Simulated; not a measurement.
**TiTe2 and its competing phases**

Computed with DFT PBE+D3(BJ), scalar-relativistic, plane waves, PAW. Settings: cutoff 420 eV, Γ-centred meshes spaced at most about 0.3 Å⁻¹, and about 0.25 Å⁻¹ or finer for metals (2π included), Gaussian smearing. No spin polarisation.

Energies over the elements count from the elements' standard structures at the same level, with no fitted energy shifts.

Temperature and zero-point effects are left out. Spin–orbit coupling, which can matter for Te, is left out.

The competitors are the elements and 5 reference phases of this chemical system (from databases or known types: Ti3Te4, Ti5Te4, Ti5Te8, TiTe, TiTe2), relaxed at the same level; other known phases may be missing.

The candidate was reached from: sheets of the DyS2 type as a bilayer. Only a and b repeat, and vacuum parts the sheet from its images along c.

```cif
data_structure
_symmetry_space_group_name_H-M 'P 1'
_symmetry_Int_Tables_number 1
_cell_length_a 3.6851
_cell_length_b 3.6851
_cell_length_c 43.6411
_cell_angle_alpha 90.000
_cell_angle_beta 90.000
_cell_angle_gamma 120.000
_cell_volume 513.23
loop_
_atom_site_label
_atom_site_type_symbol
_atom_site_fract_x
_atom_site_fract_y
_atom_site_fract_z
_atom_site_occupancy
Ti1 Ti 0.00000 0.00000 0.20118 1
Ti2 Ti 0.00000 0.00000 0.34876 1
Te1 Te 0.66667 0.33333 0.24091 1
Te2 Te 0.33333 0.66667 0.16070 1
Te3 Te 0.33333 0.66667 0.30903 1
Te4 Te 0.66667 0.33333 0.38924 1
```

Q: Is it stable, and against what?

A: Not the lowest form: another structure of the same formula lies lower. Its formation energy is -0.620 eV/atom. The lowest competing phase at this composition is this:

```csv
phase,space group,source,share of atoms,ΔE_f (eV/atom)
TiTe2,P-3m1 (No. 164),Materials Project,1.0000,-0.702
```

The candidate lies 82 meV/atom above this phase. The rivals are bulk phases, so the margin includes the cost of making a free sheet. Whether it is a true minimum wasn't tested by phonons.
